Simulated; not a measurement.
**k/polar: the band gap up the ladder of functionals**

One table from this session's results is given with a row withheld; the runs are named, their logs left out.

Program: an electronic-structure code. PAW datasets, plane waves. (Calculated; spin-unpolarised; the phase may be known or hypothetical.)

## The structure to begin with

The cell was relaxed beforehand with r2SCAN.

It is monoclinic, P2_1 (No. 4); conventional cell a = 4.849 Å, b = 4.957 Å, c = 5.106 Å, β = 90.1°, 10.23 Å³ an atom. Near Hf stand 7 O at 2.03–2.23 Å; near Ti stand 6 O at 1.83–2.13 Å; near O stand 1 Ti at 1.83 Å and 1 Hf at 2.13 Å; near O stand 1 Ti at 2.00 Å and 2 Hf at 2.03–2.14 Å; near O stand 2 Ti at 1.98–2.06 Å and 2 Hf at 2.22–2.23 Å.

Coordinates:

Space group P2_1 (No. 4). a = 4.849 Å, b = 4.957 Å, c = 5.106 Å, α = 90.00°, β = 90.09°, γ = 90.00°
```json
{"atom": "Hf", "site": "2a", "symmetry": "1", "x": "0.7355", "y": "0.7575", "z": "0.0336"}
{"atom": "Ti", "site": "2a", "symmetry": "1", "x": "0.7251", "y": "0.2429", "z": "0.4714"}
{"atom": "O", "site": "2a", "symmetry": "1", "x": "0.9543", "y": "0.6305", "z": "0.3747"}
{"atom": "O", "site": "2a", "symmetry": "1", "x": "0.9036", "y": "0.1437", "z": "0.1326"}
{"atom": "O", "site": "2a", "symmetry": "1", "x": "0.5532", "y": "0.4983", "z": "0.7218"}
{"atom": "O", "site": "2a", "symmetry": "1", "x": "0.5301", "y": "0.0011", "z": "0.7573"}
```

The first run:

File input.yaml:

```yaml
crystal:
  lattice:
    - [4.8488399446, 0.0, 0.0036533196]
    - [0.0, 4.956885949, 0.0]
    - [0.0038289434, 0.0, 5.1064632673]
  atoms:
    - { symbol: Hf, position: [0.2644878506, 0.2425125102, 0.0336006377] }
    - { symbol: Ti, position: [0.274939447, 0.7571161182, 0.4714145314] }
    - { symbol: Ti, position: [0.725060553, 0.2571161182, 0.5285854686] }
    - { symbol: Hf, position: [0.7355121494, 0.7425125102, 0.9663993623] }
    - { symbol: O, position: [0.0456854893, 0.3694822986, 0.3746846595] }
    - { symbol: O, position: [0.0964025108, 0.8563098427, 0.1326215] }
    - { symbol: O, position: [0.4467869836, 0.5016669398, 0.7218273116] }
    - { symbol: O, position: [0.4699475251, 0.9989122906, 0.7572983358] }
    - { symbol: O, position: [0.5532130164, 1.0016669398, 0.2781726884] }
    - { symbol: O, position: [0.5300524749, 0.4989122906, 0.2427016642] }
    - { symbol: O, position: [0.9035974892, 0.3563098427, 0.8673785] }
    - { symbol: O, position: [0.9543145107, 0.8694822986, 0.6253153405] }
kpoints:
  mp_grid: { grid: [6, 6, 6] }
  band_path:
    path:
      - [0.0, 0.0, 0.0]
      - [6.358451664966e-35, -0.5, 2.427677084307e-18]
      - [-1.411179465472e-20, -0.5, 0.5]
      - [-1.411179465472e-20, 4.123967923942e-21, 0.5]
      - [0.0, 0.0, 0.0]
      - [0.5, 2.069764723685e-18, 0.5]
      - [0.5, -0.5, 0.5]
      - [6.358451664966e-35, -0.5, 2.427677084307e-18]
      - [0.5, -0.5, -3.125685963145e-18]
      - [0.5, 2.065640755761e-18, -5.532679872894e-18]
      - [0.0, 0.0, 0.0]
    npoints: 10
hamiltonian:
  xc: pbe
scf:
  occupations: { method: fermi_dirac, width: 0.02 }
  n_extra_bands: 7
output:
  forces: true
  stress: true
  eigenvalues: true
  write_density: true
  write_potential: true
  elf: true
  volumetric_format: npy
```

Among the steps run: Band structure with PBE; r2SCAN at the same geometry; Single point with HSE06; PBE+SOC at the same geometry; PBE0.

One table of the session follows, with a row left open; its other results are not shown here.

| level | gap (eV) |
| --- | --- |
| PBE | 2.73 |
| r2SCAN | 3.10 |
| HSE06 | ? |
| PBE+SOC | 2.73 |
| PBE0 | 5.09 |

**Question.** Estimate the row for HSE06.

As computed: gap (eV): 4.32. In the column «gap (eV)» it lies between r2SCAN (3.10) and PBE0 (5.09).

Meshes: PBE 6×6×6, r2SCAN 6×6×6, HSE06 4×4×4, PBE+SOC 6×6×6, PBE0 4×4×4

In words: The gap runs from 2.73 eV (PBE+SOC) to 5.09 eV (PBE0). Against HSE06, PBE is short by 1.59 eV, at 63 % of it, and r2SCAN 72 %. PBE0 lies 0.76 eV above HSE06, which differs from it by screening the long-range exchange.

To keep in mind: Warnings in the runs' records: stress scf threshold loose, stress exchange threshold loose.

Time and hardware: 5 timed runs behind this (inputs of 12 atoms) took 9 to 91 s of wall time each (median 31 s), on one NVIDIA H100 GPU, with 2 threads of AMD EPYC 7R13 (Zen 3). Of these: PBE band structure, 9 s; r2SCAN single point, 10 s; PBE0 single point, 91 s; HSE06 single point, 91 s. This isn't a like-for-like benchmark. The hosts were shared, and the program was a development build.
